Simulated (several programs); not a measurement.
# TiOSe (Janus 2H monolayer) from semi-empirical methods to plane-wave DFT

TiOSe (Janus 2H monolayer), relaxed with r2SCAN in the unnamed code, was computed with several methods. The sheet's in-plane cell has a = 3.154 Å, b = 3.154 Å (γ = 120.0°), and its outermost atoms lie 2.67 Å apart along the normal. Around Ti lie 3 O at 2.01 Å and 3 Se at 2.58 Å; around O lie 3 Ti at 2.01 Å and 1 Se at 2.67 Å; around Se lie 3 Ti at 2.58 Å and 1 O at 2.67 Å. The cell comes from a prototype generator: it can be a known phase or a hypothetical one. Spin polarisation is off.

```xyz
3
Lattice="3.1536 0.0000 0.0000 -1.5768 2.7311 0.0000 0.0000 0.0000 30.1661" Properties=species:S:1:pos:R:3 pbc="T T F"
Ti    0.0000    1.8207    9.3248
O     1.5768    0.9104   10.1729
Se    1.5768    0.9104    7.5023
```
Two periodic directions, a and b.

Gaps and times are for a single point on this cell. Times are rough, from shared hosts (AMD EPYC 9R45 96-Core Processor; Arm Neoverse V1), and each method has its own mesh and cell size. A dagger marks a closed or tiny gap in a crystal that DFT finds insulating: a failure of the method or a wrong SCF state. PM6 (MOPAC), PM7 (MOPAC), GFN1-xTB (tblite), GFN2-xTB (tblite) treat a cluster of cells at its zone centre, which samples few k points: where these miss a band edge, the gap comes out too large for that reason alone. Gaps from k meshes are read at a limited set of points (mesh, symmetry points, PBE's band edges), so each method's own least gap may be somewhat smaller. xTB and the PM methods were fitted mostly to molecules, and can miss a solid's gap by electronvolts. Minimal bases can be far off for gaps. Times of the plane-wave rungs are withheld (a dash), since they come from other jobs, hosts and meshes; the meshes of hybrids and Hartree-Fock don't converge their gaps to the digits shown. GLLB-SC's gap includes the derivative discontinuity. d marks a direct gap, i an indirect one (no mark: not told apart).

| method | kind | gap (eV) | atoms computed | processor time |
| --- | --- | --- | --- | --- |
| GFN1-xTB (tblite) | tight binding | 0.28 | cluster | – |
| GFN2-xTB (tblite) | tight binding | 0.14† | cluster | – |
| light PBE (260 eV, its own mesh) | light plane-wave | 0.07 i | 3 | 4 s |
| LDA | semilocal | 0.05 i | 3 | – |
| PM7 (MOPAC) | semi-empirical | 4.33 | cluster | – |
| PBE/single zeta (GPAW) | small basis | 0.08 i | 3 | – |
| PBE | semilocal | 0.11 i | 3 | – |
| PBE+SOC | semilocal | 0.04 i | 3 | – |
| r2SCAN | semilocal | 0.30 i | 3 | – |
| PM6 (MOPAC) | semi-empirical | 3.11 | cluster | – |
| GLLB-SC (GPAW) | model potential | 0.54 | 3 | – |
| PBE0 | hybrid | 1.63 i | 3 | – |
| HSE06 | hybrid | 0.91 i | 3 | – |

Against HSE06 (0.91 eV) and with closed or daggered gaps left aside, the nearest gap at the points sampled is that of GLLB-SC (GPAW) (-0.36 eV) and the farthest that of PM7 (MOPAC) (+3.42 eV). HSE06 is only a yardstick of convenience, and nearness to it can be luck.

Only the rows marked +SOC include spin-orbit coupling.
